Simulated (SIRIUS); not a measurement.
# CuO (Pm-3m) in SIRIUS: reference runs, part 2 of 2

SIRIUS 7.10.0. Earlier steps stand in the parts before.

**7. Single point, PBE, 8.65 Å³/atom (volume scaled by 1.04)**

The input, sirius.json:

```json
{
  "control": {
    "processing_unit": "cpu",
    "verbosity": 2,
    "num_bands_to_print": 20,
    "print_forces": true,
    "print_stress": true
  },
  "parameters": {
    "electronic_structure_method": "pseudopotential",
    "xc_functionals": ["XC_GGA_X_PBE", "XC_GGA_C_PBE"],
    "gk_cutoff": 9.6,
    "pw_cutoff": 19.2,
    "ngridk": [10, 10, 10],
    "shiftk": [0, 0, 0],
    "smearing": "fermi_dirac",
    "smearing_width": 0.0018374661,
    "num_bands": 20,
    "num_mag_dims": 0,
    "num_dft_iter": 100,
    "energy_tol": 1e-08,
    "density_tol": 1e-06
  },
  "iterative_solver": {
    "type": "davidson",
    "min_tolerance": 1e-09,
    "tolerance_scale": [0.1, 0.25]
  },
  "mixer": {
    "type": "anderson",
    "beta": 0.7,
    "max_history": 8
  },
  "settings": {
    "tol_ne": 1e-10,
    "pseudo_grid_cutoff": 6.5
  },
  "unit_cell": {
    "lattice_vectors": [
      [4.887097556199, 0.0, 0.0],
      [0.0, 4.887097556199, 0.0],
      [0.0, 0.0, 4.887097556199]
    ],
    "atom_coordinate_units": "lattice",
    "atom_types": ["Cu", "O"],
    "atom_files": {
      "O": "O.json",
      "Cu": "Cu.json"
    },
    "atoms": {
      "Cu": [
        [0.0, 0.0, 0.0]
      ],
      "O": [
        [0.5, 0.5, 0.5]
      ]
    }
  }
}
```

Command:

```bash
$ upf_to_json O.upf
$ upf_to_json Cu.upf
$ OMP_NUM_THREADS=1 sirius.scf --input=sirius.json --output=out.json --task=0
```

It converged, with:

* Free energy: -5607.2532 eV
* Pressure: 11.0 GPa
* Band gap on the k mesh: none (metal or under the smearing width)

Caveat: an odd number of electrons without spin polarisation forces a metal; a magnetic or distorted state may lie lower; the run has no spin polarisation; semilocal functionals often make such compounds metallic where correlation or magnetic order opens a gap, which also shifts bond lengths.

**8. Single point, PBE, 8.81 Å³/atom (volume scaled by 1.06)**

Changes to sirius.json since step 7:

```diff
@@ -39,5 +39,5 @@
     "lattice_vectors": [
-      [4.887097556199, 0.0, 0.0],
-      [0.0, 4.887097556199, 0.0],
-      [0.0, 0.0, 4.887097556199]
+      [4.918226405402, 0.0, 0.0],
+      [0.0, 4.918226405402, 0.0],
+      [0.0, 0.0, 4.918226405402]
     ],
```

Potentials or basis: PseudoDojo 0.4.1 PBE standard (scalar relativistic).

Command:

```bash
$ upf_to_json O.upf
$ upf_to_json Cu.upf
$ OMP_NUM_THREADS=1 sirius.scf --input=sirius.json --output=out.json --task=0
```

What it wrote:

```text
[info] SIRIUS version : 7.10.0
[info] number of MPI ranks           : 1
[info] MPI grid                      : 1 1
[info] maximum number of OMP threads : 1
[fft] FFT context for density and potential
[fft] =====================================
[fft]   comm size                             : 1
[fft]   plane wave cutoff                     : 19.2
[fft]   grid size                             : 36 36 36   total : 46656
[fft]   grid limits                           : -17 18   -17 18   -17 18
[fft]   number of G-vectors within the cutoff : 7074
[fft]   local number of G-vectors             : 7074
[fft]   number of G-shells                    : 413
[fft] FFT context for coarse grid
[fft] =====================================
[fft]   comm size                             : 1
[fft]   plane wave cutoff                     : 19.2
[fft]   grid size                             : 36 36 36   total : 46656
[fft]   grid limits                           : -17 18   -17 18   -17 18
[fft]   number of G-vectors within the cutoff : 7074
[fft]   local number of G-vectors             : 7074
[fft]   number of G-shells                    : 413
[... 390 lines left out ...]
[find] valence_eval_sum               :     -12.91004692
[find] <rho|V^{XC}>                   :     -28.74936303
[find] <rho|E^{XC}>                   :     -27.47206295
[find] <mag|B^{XC}>                   :       0.00000000
[find] <rho|V^{H}>                    :     122.65622786
[find] one-electron contribution      :    -106.81691175 (Ha),    -213.63382349 (Ry)
[find] hartree contribution           :      61.32811393
[find] xc contribution                :     -27.47206295
[find] ewald contribution             :    -133.10169079
[find] PAW contribution               :       0.00000000
[find] smearing (-TS)                 :      -0.00089194
[find] SCF correction                 :       0.00000914
[find] Total energy                   :    -206.06254242 (Ha),    -412.12508484 (Ry)
[find] Free energy (E-TS)             :    -206.06343435 (Ha),    -412.12686871 (Ry)
[find] band gap (eV)                  :       0.00000000
[find] Efermi                         :       0.54220399
[ground_state] === stress tensor components [kbar] ===
[ground_state] === stress_kin ===
[ground_state] -162039.360616    0.000000    0.000000
[ground_state]     0.000000-162039.360616   -0.000000
[ground_state]     0.000000   -0.000000-162039.360616
[ground_state] === stress_har ===
[ground_state] -50555.732610    0.000000    0.000000
[ground_state]     0.000000-50555.732610   -0.000000
[ground_state]     0.000000   -0.000000-50555.732610
[ground_state] === stress_ewald ===
[ground_state] 109722.165882    0.000000    0.000000
[ground_state]     0.000000109722.165882   -0.000000
[ground_state]     0.000000   -0.000000109722.165882
[ground_state] === stress_vloc ===
[ground_state] 16127.788742    0.000000    0.000000
[ground_state]     0.00000016127.788742   -0.000000
[ground_state]     0.000000   -0.00000016127.788742
[ground_state] === stress_xc ===
[ground_state]  4000.151796    0.000000    0.000000
[ground_state]     0.000000 4000.151796   -0.000000
[ground_state]     0.000000   -0.000000 4000.151796
[ground_state] === stress_core ===
[ground_state] 15999.652753    0.000000    0.000000
[ground_state]     0.00000015999.652753    0.000000
[ground_state]     0.000000    0.00000015999.652753
[ground_state] === stress_nonloc ===
[ground_state] 66676.432995    0.000000    0.000000
[ground_state]     0.00000066676.432995    0.000000
[ground_state]     0.000000    0.00000066676.432995
[ground_state] === stress_us_nl ===
[ground_state] 66676.432995    0.000000    0.000000
[ground_state]     0.00000066676.432995    0.000000
[ground_state]     0.000000    0.00000066676.432995
[ground_state] === stress_total ===
[ground_state]   -68.901058    0.000000    0.000000
[ground_state]     0.000000  -68.901058   -0.000000
[ground_state]     0.000000   -0.000000  -68.901058
[ground_state] ==== total Forces in Ha/bohr =====
[ground_state] atom:    0, force:       0.0000000      0.0000000      0.0000000
[... 14 lines left out ...]
[ground_state] atom:    0, force:       0.0000000      0.0000000      0.0000000
[ground_state] atom:    1, force:       0.0000000      0.0000000      0.0000000
[~DFT_ground_state] local op. applied: 36774
[~DFT_ground_state] evp. work count: 7747.99
[~DFT_ground_state] number of iterative solver steps: 1693
```

What came out:

```yaml
Free_energy: -5607.2717 eV
Pressure: 6.9 GPa
Band_gap_on_the_k_mesh: none (metal or under the smearing width)
```

Caveat: an odd number of electrons without spin polarisation forces a metal; a magnetic or distorted state may lie lower; the run has no spin polarisation; semilocal functionals often make such compounds metallic where correlation or magnetic order opens a gap, which also shifts bond lengths.

**9. Equation of state, PBE**

Potentials or basis: PseudoDojo 0.4.1 PBE standard (scalar relativistic).

This step only gathers the single runs of the series.

Results:

```yaml
Equilibrium_volume: "9.14 Å³/atom (rough: see the caveat)"
Bulk_modulus: 174 GPa (rough)
```

Energy against volume, from the lowest point:
```
volume (Å³/atom)  energy (meV/atom)
           7.817             133.49
           7.983              96.30
           8.149              65.93
           8.316              41.71
           8.482              23.00
           8.648               9.26
           8.815               0.00
```

Caveat: the minimum lies near or beyond the end of the volumes run; the run has no spin polarisation.
